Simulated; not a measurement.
Relaxing Rb₃Pt

All numbers below come from an electronic-structure code, DFT PBE, scalar-relativistic, plane waves, PAW. Cutoff 420 eV, Γ-centred k mesh, Gaussian smearing, no spin polarisation in the final step.

The start puts Rb₃Pt on the Li3N structure type (P6/mmm, No. 191), with Pt in place of N, Rb in place of Li, at a guessed volume.

```
Rb Pt
1.0
     5.71126    0.00000    0.00000
    -2.85563    4.94610    0.00000
     0.00000    0.00000    6.02764
Rb Pt
3 1
Direct
  0.00000 0.00000 0.50000
  0.33333 0.66667 0.00000
  0.66667 0.33333 0.00000
  0.00000 0.00000 0.00000
```

Cell and atoms relax at zero pressure; the relaxation can't lower the symmetry of the start.

The zero of energy is the elements' standard structures at the same level; no fitted shifts are applied.

**Question.** What does it relax into?

**Answer.** It keeps P6/mmm (No. 191). The result has the Li3N structure. Conventional cell: a = 6.123 Å, c = 6.711 Å. Rb on Wyckoff site b (1 atom of the primitive cell) is coordinated by 2 Pt at 3.36 Å; around Rb on Wyckoff site c (2 atoms of the primitive cell) lie 3 Pt at 3.54 Å and 3 Rb at 3.54 Å; around Pt lie 8 Rb at 3.36–3.54 Å.

Space group P6/mmm (No. 191). a = 6.123 Å, b = 6.123 Å, c = 6.711 Å, α = 90.00°, β = 90.00°, γ = 120.00°
```
atom site symmetry x y z
  Rb    1b     6/mmm  0.0000  0.0000  0.5000
  Rb    2c      -6m2  0.3333  0.6667  0.0000
  Pt    1a     6/mmm  0.0000  0.0000  0.0000
```

**Question.** What are its volume, energy, density and gap?

**Answer.** The volume per atom is 54.48 Å³, the density is 3.44 g/cm³ and the energy over the elements is 0.12 eV/atom. The gap on the 12×12×8 mesh is 0 eV (a metal).

The final run used a 12×12×8 mesh on its 4-atom cell and 0.10 eV smearing. For metals, differences of a few meV/atom aren't resolved. Spin–orbit coupling is left out. Symmetry constrained the relaxation, so the result can be a saddle point.

Cost: 3 runs of about 2 core-minutes in all, on Intel Xeon 6975P-C (Granite Rapids) (shared hosts).